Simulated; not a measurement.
Theory: DFT PBE, scalar-relativistic, plane waves, PAW. All cells share a 420 eV cutoff and Γ-centred k meshes spaced about 0.3 Å⁻¹ or finer (0.25 for metals, 2π included). No spin polarisation in the final relaxations.

Each of these unrelaxed guesses is relaxed in cell and atoms within its symmetry. A guess keeps its type if space group and coordination stay and the shape of the cell changes little (axis ratios within about 15 %, angles within 6°); the volume may change.

1. Hf3H

```cif
data_structure
_symmetry_space_group_name_H-M 'P-3m1'
_symmetry_Int_Tables_number 164
_cell_length_a 3.1400
_cell_length_b 3.1400
_cell_length_c 14.8800
_cell_angle_alpha 90.000
_cell_angle_beta 90.000
_cell_angle_gamma 120.000
_cell_volume 127.06
loop_
_atom_site_label
_atom_site_type_symbol
_atom_site_symmetry_multiplicity
_atom_site_Wyckoff_symbol
_atom_site_fract_x
_atom_site_fract_y
_atom_site_fract_z
_atom_site_occupancy
Hf1 Hf 2 d 0.33333 0.66667 0.08333 1
Hf2 Hf 2 d 0.66667 0.33333 0.25000 1
Hf3 Hf 2 d 0.33333 0.66667 0.41667 1
H1 H 2 d 0.33333 0.66667 0.20833 1
```

2. GaBiSe3

```cif
data_structure
_symmetry_space_group_name_H-M 'P1'
_symmetry_Int_Tables_number 1
_cell_length_a 4.9533
_cell_length_b 4.9534
_cell_length_c 4.9651
_cell_angle_alpha 89.968
_cell_angle_beta 89.998
_cell_angle_gamma 89.998
_cell_volume 121.82
loop_
_atom_site_label
_atom_site_type_symbol
_atom_site_symmetry_multiplicity
_atom_site_Wyckoff_symbol
_atom_site_fract_x
_atom_site_fract_y
_atom_site_fract_z
_atom_site_occupancy
Ga1 Ga 1 a 0.49993 0.50226 0.48614 1
Bi1 Bi 1 a 0.00080 0.00103 0.99677 1
Se1 Se 1 a 0.99992 0.50485 0.48494 1
Se2 Se 1 a 0.49824 0.49955 0.98601 1
Se3 Se 1 a 0.50111 0.00231 0.48615 1
```

3. Hf3H

```cif
data_structure
_symmetry_space_group_name_H-M 'P-3m1'
_symmetry_Int_Tables_number 164
_cell_length_a 3.1400
_cell_length_b 3.1400
_cell_length_c 7.4500
_cell_angle_alpha 90.000
_cell_angle_beta 90.000
_cell_angle_gamma 120.000
_cell_volume 63.61
loop_
_atom_site_label
_atom_site_type_symbol
_atom_site_symmetry_multiplicity
_atom_site_Wyckoff_symbol
_atom_site_fract_x
_atom_site_fract_y
_atom_site_fract_z
_atom_site_occupancy
Hf1 Hf 2 d 0.66667 0.33333 0.66667 1
Hf2 Hf 1 a 0.00000 0.00000 0.00000 1
H1 H 1 b 0.00000 0.00000 0.50000 1
```

4. GaBiSe3

```cif
data_structure
_symmetry_space_group_name_H-M 'Amm2'
_symmetry_Int_Tables_number 38
_cell_length_a 4.7700
_cell_length_b 6.8426
_cell_length_c 6.8670
_cell_angle_alpha 90.000
_cell_angle_beta 90.000
_cell_angle_gamma 90.000
_cell_volume 224.13
loop_
_atom_site_label
_atom_site_type_symbol
_atom_site_symmetry_multiplicity
_atom_site_Wyckoff_symbol
_atom_site_fract_x
_atom_site_fract_y
_atom_site_fract_z
_atom_site_occupancy
Ga1 Ga 2 a 0.00000 0.50000 0.49964 1
Bi1 Bi 2 b 0.50000 0.50000 0.01195 1
Se1 Se 4 d 0.00000 0.75235 0.78106 1
Se2 Se 2 b 0.50000 0.50000 0.53430 1
```

**Question.** Which keep their type?

**Answer.** Guesses 1 and 3 keep their type.

```csv
guess,kept,start group,end group,V start (Å³/atom),V end,"b/a and c/a, end over start",nearest neighbours start,nearest neighbours end
1,yes,P-3m1,P-3m1,15.9,17.7,"1.00, 1.04","H 4, Hf 1/3/13","H 4, Hf 1/3/13"
2,no,P1,Pm,24.4,33.3,-,"Bi 12, Ga 6, Se 2","Bi 5, Ga 4, Se 1/3"
3,yes,P-3m1,P-3m1,15.9,17.2,"1.00, 1.04","H 6, Hf 3/12","H 6, Hf 3/12"
4,no,Amm2,Amm2,22.4,32.6,"1.26, 1.69","Bi 12, Ga 6, Se 2","Bi 5, Ga 4, Se 1/3"
```

Neighbours count within 15 % of an atom's shortest distance; end groups are read at 0.02 Å (0.05 Å in metals).

No dispersion correction is applied, so the spacing and binding between layers, chains or molecules are poorly described (GaBiSe3 Pm). Spin–orbit coupling, which can matter for Bi and Hf, is left out. A magnetic state wasn't ruled out in cells without spin, among them Hf3H P-3m1 at 17.2 Å³/atom. Cells relaxed within their symmetry can be saddle points.

In counts of neighbours, a slash parts the counts of unlike sites.

Timing: 8 of the runs behind this (inputs of 4 to 8 atoms; 1 unconverged or failed) lasted 21 s to 18 min of wall time each (median 2.7 min), on one thread of Intel Xeon at 2.7 GHz. Launch command: `dft run input.yaml --threads 1 --pin off --max-ram 2560MiB --backend cpu --events-out ev --progress --plain --runs-dir out`. The hosts were shared with other jobs. The program was a development build.
